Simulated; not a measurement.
# NaAlO2: a single-point run

Wanted: a converged single-point run for NaAlO2, and a check of what comes out. The structure is shown as the input types it. The cell is built on a prototype (ordering on rocksalt) and needn't be the phase found in nature.

Program: an electronic-structure code. Level of theory: density functional or hybrid calculation with the settings of its input, plane waves (as first typed). These are calculated values, not measurements.

3 further runs of the same task are left out: 3 that didn't finish.

### Step 1. The starting structure

It takes space group R-3m (No. 166, trigonal). The conventional cell has a = 2.865 Å, b = 2.865 Å, c = 15.841 Å, α = 90.00°, β = 90.00°, γ = 120.00°. Na (site symmetry -3m) has 6 O at 2.33 Å as nearest neighbours. Al (site symmetry -3m) has 6 O at 1.93 Å as nearest neighbours. O (site symmetry 3m) is surrounded by 3 Al at 1.93 Å and 3 Na at 2.33 Å.

Structure file:

```xyz
4
Lattice="1.4326 0.8271 5.2805 -1.4326 0.8271 5.2805 0.0000 -1.6543 5.2805" Properties=species:S:1:pos:R:3 pbc="T T T"
Na    1.4326    0.8271    5.2805
Al    0.0000    0.0000    7.9207
O     0.0000    0.0000    3.6407
O     0.0000    0.0000   12.2008
```

### Step 2. Input and run

Contents of input.yaml:

```yaml
crystal:
  lattice:
    - [1.4326273689, 0.8271277971, 5.280483565]
    - [-1.4326273689, 0.8271277971, 5.280483565]
    - [0.0, -1.6542555941, 5.280483565]
  atoms:
    - { symbol: Na, position: [1.0, 0.0, 0.0] }
    - { symbol: Al, position: [0.5, 0.5, 0.5] }
    - { symbol: O, position: [0.2298195268, 0.2298195268, 0.2298195268] }
    - { symbol: O, position: [0.7701804732, 0.7701804732, 0.7701804732] }
kpoints:
  mp_grid: { grid: [2, 4, 6] }
hamiltonian:
  xc: pbe
scf:
  occupations: { method: fixed }
  n_extra_bands: 5
output:
  forces: true
  stress: true
  eigenvalues: true
```

Run with:

```sh
dft run input.yaml --threads 4 --pin off --max-ram 3686MiB --backend cpu --events-out ev --progress --plain --runs-dir out
```

Q: Will this input give a usable result? If not, why, and what should change?

This run ends as converged, with warnings (symmetry narrowed by mesh). Its log warns: «crystal.symmetry: narrowed to the stabiliser of the k-point mesh — unitary ops 12 → 2; excluded 10 operations that carry a point of the 2×4×6 mesh (shift [0, 0 ...»

Look at the input: kpoints.mp_grid.grid is [2, 4, 6]. The mesh doesn't respect the lattice's symmetry: fewer operations survive, and spurious anisotropy appears.

The test: set kpoints.mp_grid.grid to [8, 8, 8].

Run times: of two timed runs behind this (inputs of 4 atoms), the shorter needed 0.45 s of wall time and the longer 0.73 s, on 4 threads (processor not recorded). Of these: PBE single point, 0.73 s. The program was a development build.
